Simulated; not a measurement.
The calculation used DFT PBE, scalar-relativistic, plane waves, PAW. Settings: cutoff 420 eV, Γ-centred meshes spaced at most about 0.3 Å⁻¹, and about 0.25 Å⁻¹ or finer for metals (2π included), Gaussian smearing. No spin polarisation.

Each guess is relaxed in cell and atoms at zero pressure, on a coarse mesh first where it starts far from rest and then on a converged one. The steps can't lower the symmetry of the start, but it can rise. Energies are static (0 K, no zero-point motion).

Two unrelaxed guesses for B₃C:

Guess 1.

```
CELL_PARAMETERS angstrom
3.59679 0.00000 0.00000
0.00000 3.59679 0.00000
0.00000 0.00000 3.10891
ATOMIC_POSITIONS crystal
B 0.50000 0.50000 0.00000
B 0.00000 0.50000 0.50000
B 0.50000 0.00000 0.50000
C 0.00000 0.00000 0.00000
```

Guess 2.

```
CELL_PARAMETERS angstrom
-2.11047 2.11047 2.11047
2.11047 -2.11047 2.11047
2.11047 2.11047 -2.11047
ATOMIC_POSITIONS crystal
B 0.00000 0.50000 0.50000
B 0.50000 0.00000 0.50000
B 0.50000 0.50000 0.00000
C 0.00000 0.00000 0.00000
```

Question: Do they relax into the same structure? If not, which is lower?

Answer: No. Guess 2 ends lower, by 0.82 eV/atom. Guess 1: P4/mmm at 10.1 Å³/atom → P4/mmm at 6.2 Å³/atom; Guess 2: Im-3m at 9.4 Å³/atom → Im-3m at 6.3 Å³/atom. Counting B atoms around C (those within 1.25 times the shortest such distance or 1.15 times the sum of covalent radii; the shortest distance is added where it is long for a bond), the end of guess 1 has C 12 from 2.0 Å and the end of guess 2 has C 6. The end of guess 2 holds B–B bonds in all directions (shortest 1.85 Å); in the end of guess 1 the shortest B–B distance is 2.03 Å, near bonding range too. End of guess 1. Conventional cell: a = 3.010 Å, c = 2.729 Å. B on a site of symmetry 4/mmm is surrounded by 8 B at 2.03 Å and 4 C at 2.13 Å; B on a site of symmetry mmm has 4 C at 2.03 Å and 8 B at 2.03–2.13 Å; C has 12 B at 2.03–2.13 Å. End of guess 2. Conventional cell: a = 3.692 Å. B is surrounded by 2 C at 1.85 Å and 4 B at 1.85 Å; around C lie 6 B at 1.85 Å.

Ends held by symmetry can be saddle points. Neither end is the lowest form computed: that has space group R-3m (No. 166) and lies 1.10 eV/atom below the better end. Even the lowest of the cells shown lies +1.40 eV/atom against the elements. In Im-3m, P4/mmm an odd number of electrons in the primitive cell allows no gap without spin; a larger cell or a magnetic state could open one. Some structure types and database cells were kept out of the candidates from the start, so a known form may be missing.
